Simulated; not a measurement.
Molecular dynamics on a 2×2×1 supercell (16 atoms) of B2SbAs (ordering on zincblende), relaxed with r2SCAN. Forces come from r2SCAN: a Langevin thermostat at fixed volume, 300 K, steps of 1 fs. Computed, non-magnetic; the trajectory is short and the cell small, so nothing here is a converged average. The structure comes from a prototype and may be hypothetical.

```yaml
crystal:
  lattice:
    - [7.0941179057, 0.0, 0.0]
    - [0.0, 7.0941179057, 0.0]
    - [0.0, 0.0, 5.0342303772]
  atoms:
    - { symbol: As, position: [0.0, 0.0, 0.0] }
    - { symbol: B, position: [0.0, 0.25, 0.7698922565] }
    - { symbol: Sb, position: [0.25, 0.25, 0.5] }
    - { symbol: B, position: [0.25, 0.0, 0.2301077435] }
    - { symbol: As, position: [0.0, 0.5, 0.0] }
    - { symbol: B, position: [0.0, 0.75, 0.7698922565] }
    - { symbol: Sb, position: [0.25, 0.75, 0.5] }
    - { symbol: B, position: [0.25, 0.5, 0.2301077435] }
    - { symbol: As, position: [0.5, 0.0, 0.0] }
    - { symbol: B, position: [0.5, 0.25, 0.7698922565] }
    - { symbol: Sb, position: [0.75, 0.25, 0.5] }
    - { symbol: B, position: [0.75, 0.0, 0.2301077435] }
    - { symbol: As, position: [0.5, 0.5, 0.0] }
    - { symbol: B, position: [0.5, 0.75, 0.7698922565] }
    - { symbol: Sb, position: [0.75, 0.75, 0.5] }
    - { symbol: B, position: [0.75, 0.5, 0.2301077435] }
kpoints:
  mp_grid: { grid: [2, 2, 4] }
hamiltonian:
  xc: r2scan
scf:
  occupations: { method: fermi_dirac, width: 0.026 }
md:
  ensemble: nvt_langevin
  temperature: 300
  timestep: 1.0
  n_steps: 30
  initial_velocities: maxwell_boltzmann
  seed: 8737
```

Command: `dft run input.yaml --threads 4 --pin off --max-ram 3686MiB --backend cpu --events-out ev --progress --plain --runs-dir out`.

**Question.** What wall time did it need on 4 threads of Arm Neoverse N1 (shared host), and how much host memory at the peak?

**Answer.** About 7.5 min, with a peak of 1.6 GiB.

**Question.** How do temperature and energy develop?

**Answer.** The temperature starts at 281 K, is lowest at step 12 (98 K, 12 fs) and ends at 193 K. The thermostat hasn't had time to restore it. The atoms start on their lattice sites with kinetic energy alone, so much of it first passes into potential energy. By the last step the atoms have moved 0.05 Å in the root mean square, the drift of the whole cell taken out, 0.07 Å at most.
```tsv
step	t (fs)	T (K)	free energy F from step 0 (meV/atom)	kinetic energy (meV/atom)	largest force (eV/Å)
0	0	281	0.0	36.4	0.02
1	1	286	0.3	37.0	0.18
2	2	282	1.3	36.5	0.34
3	3	253	2.8	32.7	0.49
4	4	245	4.8	31.7	0.63
5	5	234	7.1	30.2	0.77
6	6	197	9.6	25.5	0.89
7	7	181	12.1	23.4	1.00
8	8	165	14.6	21.3	1.09
9	9	150	17.1	19.4	1.17
10	10	121	19.3	15.6	1.23
11	11	108	21.1	14.0	1.28
12	12	98	22.4	12.6	1.32
13	13	106	23.2	13.7	1.34
14	14	113	23.5	14.6	1.35
15	15	117	23.3	15.1	1.34
16	16	120	22.9	15.5	1.32
17	17	122	22.1	15.7	1.29
18	18	133	20.8	17.2	1.25
19	19	162	19.2	20.9	1.20
20	20	178	17.5	23.0	1.14
21	21	202	15.9	26.1	1.09
22	22	209	14.4	27.0	1.04
23	23	219	13.2	28.3	0.98
24	24	212	12.2	27.4	0.96
25	25	226	11.6	29.2	0.95
26	26	238	11.5	30.7	0.93
27	27	213	11.7	27.6	0.90
28	28	220	12.4	28.4	0.86
29	29	198	13.4	25.6	0.89
30	30	193	14.8	24.9	0.95
```

Positions (Å) and forces (eV/Å) at step 30:
```
As  -0.005  -0.038   0.009     0.274   0.545   0.164
B    0.026   1.712   3.852    -0.443   0.617   0.323
Sb   1.769   1.753   2.473    -0.073   0.005   0.490
B    1.767  -0.038   1.211     0.044  -0.162  -0.636
As  -0.022   3.545   0.012     0.529  -0.287  -0.501
B    0.012   5.341   3.873     0.222  -0.607   0.326
Sb   1.815   5.269   2.551    -0.380   0.157  -0.633
B    1.791   3.506   1.122    -0.214   0.419   0.106
As   3.542   0.032   0.036     0.081  -0.624  -0.534
B    3.541   1.775   3.827    -0.255  -0.223   0.536
Sb   5.296   1.816   2.525     0.833  -0.258  -0.095
B    5.333   0.051   1.187    -0.185  -0.278  -0.342
As   3.550   3.509  -0.051     0.193   0.668   0.397
B    3.581   5.311   3.835     0.086   0.168   0.933
Sb   5.364   5.363   2.533    -0.385  -0.209  -0.596
B    5.334   3.570   1.154    -0.325   0.069   0.060
```
